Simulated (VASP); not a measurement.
# BeTe (Cmmm) in VASP: reference runs

Aim: a first look at BeTe with PBE, on the cell as given and on a disturbed one.

All numbers are computed with VASP 6.6.1; they aren't measurements. Logs are shortened: lines on timing, memory, paths and dates and some standing lists are left out, and cuts for length are marked.

## 1. The structure

It takes space group Cmmm (No. 65, orthorhombic). Conventional cell: a = 3.574 Å, b = 9.595 Å, c = 3.569 Å, α = 90.00°, β = 90.00°, γ = 90.00°. Be (site symmetry mmm) has 4 Te at 2.53 Å as nearest neighbours. Around Te (site symmetry mmm) lie 4 Be at 2.53 Å.

The cell was built by a generator and needn't be a form met in nature.

## 2. Single point, PBE

File INCAR:

```
SYSTEM = BeTe
ALGO = Normal ; EDIFF = 1E-7
ENCUT = 520 ; GGA = PE
ISIF = 2 ; ISMEAR = -1
LASPH = .True. ; LCHARG = .True.
LELF = .True. ; LREAL = .False.
LVHAR = .True. ; LWAVE = .False.
NBANDS = 11 ; NELM = 60
PREC = Accurate ; SIGMA = 0.05
```

File KPOINTS:

```
k-points
0
Gamma
  8 8 8
  0 0 0
```

File POSCAR:

```
BeTe
1.0
    1.7870000000     -4.7974500000      0.0000000000
    1.7870000000      4.7974500000      0.0000000000
    0.0000000000      0.0000000000      3.5691500000
Be Te
1 1
Direct
    0.5000000000      0.5000000000      0.5000000000
    0.0000000000      0.0000000000      0.0000000000
```

Potentials or basis: VASP PAW PBE potentials, release 64 (Be, Te).

Run with:

```
> cat potpaw_PBE.64/Be/POTCAR potpaw_PBE.64/Te/POTCAR > POTCAR
> mpirun -np 1 vasp_std > vasp.out
```

OUTCAR:

```text
SYSTEM = BeTe
   EDIFF = 1E-7
   ENCUT = 520
   GGA = PE
   ISIF = 2
   ISMEAR = -1
   LASPH = .True.
   LREAL = .False.
   NELM = 60
   PREC = Accurate

 ion  position               nearest neighbor table
   1  0.500  0.500  0.500-   2 2.53   2 2.53   2 2.53   2 2.53
   2  0.000  0.000  0.000-   1 2.53   1 2.53   1 2.53   1 2.53

  LATTYP: Found a base centered orthorhombic cell.
 ALAT       =     3.5740000000
 B/A-ratio  =     2.6846390599
 C/A-ratio  =     0.9986429771

  Lattice vectors:

 A1 = (   1.7870000000,  -4.7974500000,   0.0000000000)
 A2 = (   1.7870000000,   4.7974500000,   0.0000000000)
 A3 = (   0.0000000000,   0.0000000000,   3.5691500000)

Analysis of symmetry for initial positions (statically):
=====================================================================
 Subroutine PRICEL returns:
 Original cell was already a primitive cell.

 Routine SETGRP: Setting up the symmetry group for a
 base centered orthorhombic supercell.

 Subroutine GETGRP returns: Found  8 space group operations
 (whereof  8 operations were pure point group operations)
 out of a pool of  8 trial point group operations.

The static configuration has the point symmetry D_2h.

Analysis of symmetry for dynamics (positions and initial velocities):
=====================================================================
 Subroutine PRICEL returns:
 Original cell was already a primitive cell.

 Routine SETGRP: Setting up the symmetry group for a
 base centered orthorhombic supercell.

 Subroutine GETGRP returns: Found  8 space group operations
 (whereof  8 operations were pure point group operations)
 out of a pool of  8 trial point group operations.

The dynamic configuration has the point symmetry D_2h.

 Subroutine INISYM returns: Found  8 space group operations
 (whereof  8 operations are pure point group operations),
 and found     1 'primitive' translations

----------------------------------------------------------------------------------------

                                     Primitive cell

  volume of cell :      61.1970

  direct lattice vectors                    reciprocal lattice vectors
     1.787000000 -4.797450000  0.000000000     0.279798545 -0.104222035  0.000000000
     1.787000000  4.797450000  0.000000000     0.279798545  0.104222035  0.000000000
     0.000000000  0.000000000  3.569150000     0.000000000  0.000000000  0.280178754

  length of vectors
     5.119462423  5.119462423  3.569150000     0.298579065  0.298579065  0.280178754

  position of ions in fractional coordinates (direct lattice)
[... 88 lines left out ...]
   TEBEG  =    0.0;   TEEND  =   0.0 temperature during run
   PSTRESS=    0.0 pullay stress
   NELECT =       8.0000    total number of electrons
   NUPDOWN=      -1.0000    fix difference up-down
   EMIN   =  10.00;   EMAX   =-10.00  energy-range for DOS
   EFERMI =   0.00;   METHOD = LEGACY
   ISMEAR =    -1;   SIGMA  =   0.05  broadening in eV -4-tet -1-fermi 0-gaus
   EFERMI_NEDOS =   21; number of points for ismear=-14 and -15
   IALGO  =     38    algorithm
   IMIX   =      4    mixing-type and parameters
     AMIX     =   0.40;   BMIX     =  1.00
     AMIX_MAG =   1.60;   BMIX_MAG =  1.00
  volume/ion in A,a.u.               =      30.60       206.49
  Fermi-wavevector in a.u.,A,eV,Ry     =   0.830861  1.570099  9.392503  0.690330
  Thomas-Fermi vector in A             =   1.943650
   LORBIT       =      0    0 simple, 1 ext, 2 COOP (PROOUT), +10 PAW based schemes
   GGA     = PE    functional components
   LHFCALC =     F    Hartree Fock is set to
   AEXX    =    0.0000 exact exchange contribution
   IVDW    =     0    specifies the selected vdW correction
   LEPSILON=     F    determine dielectric tensor
   LRPA    =     F    only Hartree local field effects (RPA)
 non-spin polarized calculation
  energy-cutoff  :      520.00
  volume of cell :       61.20
 maximum number of plane-waves:      1671
 NGX is ok and might be reduce to    40
   NGX = 19   NGY = 19   NGZ = 13

 number of electron       8.0000000 magnetization

 Free energy of the ion-electron system (eV)
  ---------------------------------------------------
  ext. energy  EPLUGINS =         0.00000000
  ---------------------------------------------------
  free energy    TOTEN  =        -6.12347926 eV

  energy without entropy =       -6.11813685  energy(sigma->0) =       -6.12080806

 E-fermi :   2.5548     XC(G=0):  -7.5626

 val. band max:        2.4916381115   @ k =   0.2500   0.1250   0.5000
 cond. band min:       2.5736017172   @ k =   0.3750   0.2500   0.3750
 fundamental gap:      0.0819636057
 Fermi energy:         2.5548247203

 k-point     1 :       0.0000    0.0000    0.0000
  band No.  band energies     occupation
      1      -9.5273      2.00000
      2       0.1730      2.00000
      3       1.2994      2.00000
      4       1.3246      2.00000
      5       4.7058      0.00000
      6       6.2026      0.00000
      7       7.7230      0.00000
      8       8.4225      0.00000
      9      11.8007      0.00000
     10      11.8154      0.00000
     11      12.4848      0.00000
[... 309 lines left out ...]
 k-point    24 :       0.2500    0.0000    0.1250
  band No.  band energies     occupation
      1      -8.9042      2.00000
      2      -1.3070      2.00000
      3       0.7464      2.00000
      4       0.8986      2.00000
      5       6.0514      0.00000
      6       6.8200      0.00000
      7       7.1196      0.00000
      8       8.0227      0.00000
      9      11.1324      0.00000
     10      11.2246      0.00000
     11      11.9593      0.00000

 [... further k-points ...]

------------------------ aborting loop because EDIFF is reached ----------------------------------------

  FORCE on cell =-STRESS in cart. coord.  units (eV):
  Direction    XX          YY          ZZ          XY          YZ          ZX
  --------------------------------------------------------------------------------------
  -------------------------------------------------------------------------------------
  Total        0.0336589     -0.0014004      0.0611735      0.0000000      0.0000000      0.0000000
  in kB        0.8812114     -0.0366635      1.6015634      0.0000000      0.0000000      0.0000000
  external PRESSURE =       0.8153704 kB  Pullay stress =       0.0000000 kB

 VOLUME and BASIS-vectors are now :
 -----------------------------------------------------------------------------
  energy-cutoff  :      520.00
  volume of cell :       61.20
      direct lattice vectors                 reciprocal lattice vectors
     1.787000000 -4.797450000  0.000000000     0.279798545 -0.104222035  0.000000000
     1.787000000  4.797450000  0.000000000     0.279798545  0.104222035  0.000000000
     0.000000000  0.000000000  3.569150000     0.000000000  0.000000000  0.280178754

 POSITION                                       TOTAL-FORCE (eV/Angst)
 -----------------------------------------------------------------------------------
      1.78700      0.00000      1.78458        -0.000000     -0.000000      0.000000
      0.00000      0.00000      0.00000         0.000000      0.000000      0.000000
 -----------------------------------------------------------------------------------
    total drift:                                0.000000     -0.000000      0.000000

  FREE ENERGIE OF THE ION-ELECTRON SYSTEM (eV)
  ---------------------------------------------------
  free  energy   TOTEN  =        -6.1234792619 eV

  energy  without entropy=       -6.1181368526  energy(sigma->0) =       -6.12080806
```

OSZICAR:

```text
N       E                     dE             d eps       ncg     rms          rms(c)
DAV:   1     0.163594244362E+02    0.16359E+02   -0.27889E+03  2310   0.538E+02
DAV:   2    -0.503200268798E+01   -0.21391E+02   -0.19992E+02  3116   0.858E+01
DAV:   3    -0.614829511114E+01   -0.11163E+01   -0.10957E+01  2998   0.176E+01
DAV:   4    -0.616207118212E+01   -0.13776E-01   -0.13771E-01  2877   0.232E+00
DAV:   5    -0.616230712377E+01   -0.23594E-03   -0.23594E-03  2943   0.309E-01    0.482E+00
DAV:   6    -0.612997143335E+01    0.32336E-01   -0.31758E-02  2652   0.666E-01    0.297E+00
DAV:   7    -0.612194692840E+01    0.80245E-02   -0.44060E-02  2677   0.876E-01    0.189E-01
DAV:   8    -0.612279807472E+01   -0.85115E-03   -0.12684E-03  2658   0.188E-01    0.139E-01
DAV:   9    -0.612343691466E+01   -0.63884E-03   -0.80144E-04  2568   0.135E-01    0.899E-02
DAV:  10    -0.612344964115E+01   -0.12726E-04   -0.22374E-05  2896   0.258E-02    0.493E-02
DAV:  11    -0.612347808970E+01   -0.28449E-04   -0.55189E-05  2501   0.335E-02    0.544E-03
DAV:  12    -0.612347850883E+01   -0.41913E-06   -0.88463E-07  2900   0.545E-03    0.557E-03
DAV:  13    -0.612347876783E+01   -0.25900E-06   -0.10221E-07  2643   0.159E-03    0.280E-03
DAV:  14    -0.612347931098E+01   -0.54315E-06   -0.32779E-07  2566   0.287E-03    0.738E-04
DAV:  15    -0.612347926189E+01    0.49091E-07   -0.23266E-09  1717   0.330E-04
   1 F= -.61234793E+01 E0= -.61208081E+01  d E =-.534241E-02
```

stdout:

```text
POSCAR found type information on POSCAR BeTe
 POSCAR found :  2 types and       2 ions
 scaLAPACK will be used
 LDA part: xc-table for (Slater+PW92), standard interpolation
 POSCAR, INCAR and KPOINTS ok, starting setup
 FFT: planning ... GRIDC
 FFT: planning ... GRID_SOFT
 FFT: planning ... GRID
 WAVECAR not read
 entering main loop
```

Run time: 54 s. Hardware: 1 thread of AMD EPYC 9R45 (Zen 5), shared host; peak memory 0.21 GiB.

What came out:

```yaml
Free_energy: -6.1235 eV
Pressure: 0.1 GPa
Band_gap_on_the_k_mesh: none (metal or under the smearing width)
```

Stress tensor (GPa, compression positive):
```
0.09 0.00 0.00
0.00 0.00 0.00
0.00 0.00 0.16
```

(Part 1 of 2 ends here.)
